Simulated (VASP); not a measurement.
# PtS2: single point with PBE+D3(BJ)

PtS2, a slab with vacuum:

```
Pt S
1.0
     3.11964    0.00000    0.00000
    -1.55982    2.70169    0.00000
     0.00000    0.00000   32.00000
Pt S
1 2
Direct
  0.00000 0.00000 0.50000
  0.33333 0.66667 0.54576
  0.33333 0.66667 0.45424
```

The cell was built by a generator and needn't be a form met in nature.

```json
{
 "Program": "VASP 6.6.1",
 "Task": "single point",
 "Functional": "PBE",
 "Dispersion": "D3(BJ)",
 "Potentials or basis": "VASP PAW PBE potentials, release 64 (Pt, S)",
 "Cutoff": "520 eV",
 "k mesh": "6 × 6 × 1",
 "Occupations": "gaussian, width 0.1 eV",
 "Spin": "no spin polarisation"
}
```

```json
{
 "Largest force": "2.302 eV/Å",
 "Band gap on the k mesh": "none (metal or under the smearing width)",
 "Dispersion energy per atom": "-0.343 eV"
}
```

Forces on the atoms (eV/Å):
```
Pt   0.000  0.000  0.000
S    0.000  0.000  2.302
S    0.000  0.000 -2.302
```

Levels at points of the mesh, in eV from the Fermi level:
| k point | band 8 | band 9 | band 10 | band 11 | band 12 | band 13 | band 14 | band 15 |
| --- | --- | --- | --- | --- | --- | --- | --- | --- |
| (0.00, 0.00, 0.00) | -3.35 | -3.07 | 0.77 | 0.77 | 1.17 | 1.17 | 4.07 | 4.59 |
| (0.50, 0.00, 0.00) | -3.57 | -3.51 | -1.70 | -1.61 | 1.42 | 1.83 | 3.09 | 6.20 |

Run time: 33 s on 1 thread of Intel(R) Xeon(R) 6975P-C (Granite Rapids), on a shared host, peak memory 0.37 GiB.

Caveat: the k mesh is coarse (spacing up to 0.39 Å⁻¹), so the values aren't converged. Spin-orbit coupling is left out, which matters for the levels of Pt.
